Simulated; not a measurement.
Computed with DFT PBE, scalar-relativistic, plane waves, PAW. Cutoff 420 eV, Γ-centred meshes of about 0.25 Å⁻¹ or finer for metals and 0.3 Å⁻¹ for insulators (2π included), Gaussian smearing. No spin polarisation.

This relaxed Ta₅Si cell comes from a structure search over trial cells.

```cif
data_structure
_symmetry_space_group_name_H-M 'P4/mmm'
_symmetry_Int_Tables_number 123
_cell_length_a 3.3717
_cell_length_b 3.3717
_cell_length_c 9.1722
_cell_angle_alpha 90.000
_cell_angle_beta 90.000
_cell_angle_gamma 90.000
_cell_volume 104.27
loop_
_atom_site_label
_atom_site_type_symbol
_atom_site_symmetry_multiplicity
_atom_site_Wyckoff_symbol
_atom_site_fract_x
_atom_site_fract_y
_atom_site_fract_z
_atom_site_occupancy
Ta1 Ta 2 h 0.50000 0.50000 0.15092 1
Ta2 Ta 2 g 0.00000 0.00000 0.32058 1
Ta3 Ta 1 d 0.50000 0.50000 0.50000 1
Si1 Si 1 a 0.00000 0.00000 0.00000 1
```

Question: Is this structure dynamically stable?

Answer: As far as tested, yes. The phonons on a 2×2×1 q mesh of the computed 6-atom cell show no imaginary mode. (Phonon run: 10×10×4 k mesh, Gaussian smearing of 0.10 eV.) After random moves of the atoms it relaxes back. The optical modes at Γ run from 84 to 292 cm⁻¹, and the highest mode on the mesh lies at 317 cm⁻¹. Ta on a site of symmetry 4mm has 4 Si at 2.76 Å, 5 Ta at 2.77–2.85 Å, 1 Ta at 3.20 Å and 4 Ta at 3.37 Å; around Ta on a second site of symmetry 4mm lie 8 Ta at 2.85–2.90 Å, 1 Si at 2.94 Å and 5 Ta at 3.29–3.37 Å; Ta on a site of symmetry 4/mmm is surrounded by 8 Ta at 2.90 Å and 6 Ta at 3.20–3.37 Å; around Si lie 8 Ta at 2.76 Å, 2 Ta at 2.94 Å and 4 Si at 3.37 Å. The phonon run warned that its eigensolver hadn't fully converged.

These runs have no spin–orbit coupling, which can matter for Ta. Phonons of metals hang on the k mesh and the smearing.

Wall-clock times, where recorded: PBE cell relaxation (6 atoms), 64 s on one thread; PBE phonon run, 5.3 min on 3 threads. They ran on Intel Xeon Platinum 8488C (Sapphire Rapids). Launch command of the longer: `dft run input.yaml --threads 3 --pin off --max-ram 7680MiB --backend cpu --events-out ev --progress --plain --runs-dir out`. The times give a sense of scale, and aren't a controlled comparison. The hosts were shared with other jobs. The program was a development build.
